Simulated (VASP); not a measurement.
System: WOF2, 4 atoms in the cell.

Computed with PBE+U, plane waves, standard recommended PAW potentials (VASP 6.6.1).

Cutoff 520 eV; potentials W_sv O F; PREC = Accurate; k-mesh 2×2×2 Γ-centred; Fermi–Dirac smearing of 0.15 eV; starting moments W1 2 μB; no spin–orbit coupling; U(eff) = 3 eV on W d (Dudarev, sphere projectors).

```
W O F
1.0
     4.11084    0.00843   -0.04040
     0.00843    3.92594   -0.01018
    -0.04040   -0.01018    4.02980
W O F
1 1 2
Cartesian
  1.0107 2.5978 0.8950
  3.1136 2.6301 0.7162
  0.9824 4.5640 0.9266
  1.0773 2.5989 2.7739
```

(1) Would the cell expand or shrink if it were free to relax?

(2) Which atom feels the largest force? Give all forces.

(3) What net moment does the cell keep?

Answers

(1) The pressure is 4.88 GPa, so at these settings the cell is compressed and would expand on average; the stress has mixed signs (xx, yy, zz: -27.93, 23.80, 18.78 GPa).

(2) W1, 3.958 eV/Å.

```tsv
atom	Fx (eV/Å)	Fy (eV/Å)	Fz (eV/Å)	moment (μB)
W1	0.078	0.214	-3.951	1.79
O2	-0.184	-0.160	0.646	-0.17
F3	0.099	-0.043	0.040	0.07
F4	0.007	-0.011	3.265	0.07
```
Site moments are counted near each atom and needn't add up to the net moment.

(3) 1.98 μB per cell.

VASP prints the stress at a fixed plane-wave basis, so it holds the Pulay stress of this cutoff.

The k-mesh is coarse, so these values belong to this mesh and can lie far from the converged ones. The cell is a model and need not be the structure known for this compound. With open shells the self-consistent state may not be the lowest one.

Cost: the VASP run behind this (4 atoms in its input) needed 22 s of wall time on one MPI rank (processor not recorded). Command: `vasp_std`. The host was shared, so the time is rough.
